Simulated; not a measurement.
Level of theory: DFT PBE, scalar-relativistic, plane waves, PAW. All cells share a 420 eV cutoff and Γ-centred k meshes spaced at most about 0.3 Å⁻¹ (about 0.25 or finer for metals, 2π included). Collinear spin in cells that started with moments and kept them past the coarse steps, no spin elsewhere.

These are static total energies at zero pressure. All come from trial cells, and lower structures may exist.

Question: Order these relaxed structures of VMoSe4 by energy, lowest first, with the energy over the lowest of them.
A.

```cif
data_structure
_symmetry_space_group_name_H-M 'P-6m2'
_symmetry_Int_Tables_number 187
_cell_length_a 3.3290
_cell_length_b 3.3290
_cell_length_c 15.9077
_cell_angle_alpha 90.000
_cell_angle_beta 90.000
_cell_angle_gamma 120.000
_cell_volume 152.68
loop_
_atom_site_label
_atom_site_type_symbol
_atom_site_symmetry_multiplicity
_atom_site_Wyckoff_symbol
_atom_site_fract_x
_atom_site_fract_y
_atom_site_fract_z
_atom_site_occupancy
V1 V 1 b 0.00000 0.00000 0.50000 1
Mo1 Mo 1 a 0.00000 0.00000 0.00000 1
Se1 Se 2 h 0.33333 0.66667 0.10472 1
Se2 Se 2 h 0.33333 0.66667 0.60068 1
```

B.

```cif
data_structure
_symmetry_space_group_name_H-M 'P-3m1'
_symmetry_Int_Tables_number 164
_cell_length_a 3.3139
_cell_length_b 3.3139
_cell_length_c 14.2230
_cell_angle_alpha 90.000
_cell_angle_beta 90.000
_cell_angle_gamma 120.000
_cell_volume 135.27
loop_
_atom_site_label
_atom_site_type_symbol
_atom_site_symmetry_multiplicity
_atom_site_Wyckoff_symbol
_atom_site_fract_x
_atom_site_fract_y
_atom_site_fract_z
_atom_site_occupancy
V1 V 1 a 0.00000 0.00000 0.00000 1
Mo1 Mo 1 b 0.00000 0.00000 0.50000 1
Se1 Se 2 d 0.33333 0.66667 0.11139 1
Se2 Se 2 d 0.33333 0.66667 0.61985 1
```

Answer: A (0 meV/atom), B (127 meV/atom). Forms: A P-6m2, moments up to 0.9 μB; B P-3m1, no spin. Counting Se atoms around Mo and V (those within 1.25 times the shortest such distance or 1.15 times the sum of covalent radii): A has V 6, Mo 6; B has V 6, Mo 6.

Weakly bound directions are ill-defined at this level, which has no dispersion term (P-6m2, P-3m1), and this can change margins and order among such cells. In P-3m1 an odd number of electrons in the primitive cell allows no gap without spin; a larger cell or a magnetic state could open one. No Hubbard U is applied to the 3d shell of V. Another magnetic order may lie lower. Trial moments died out on the coarse mesh in P-3m1; another magnetic start might hold. Cells relaxed within their symmetry can be saddle points. Some types were kept out of the candidates beforehand, so the set may lack a known form.

Wall-clock times with 6 atoms in the input, where recorded: PBE single point, 15 s; PBE cell relaxation (2 runs), 1.9 to 2.2 min each. They ran on one thread of Intel Xeon 6975P-C (Granite Rapids). Launch command: `dft run input.yaml --threads 1 --pin off --max-ram 2560MiB --backend cpu --events-out ev --progress --plain --runs-dir out`. The times give a sense of scale, and aren't a controlled comparison. The hosts were shared, so the times are rough. The program was a development build.
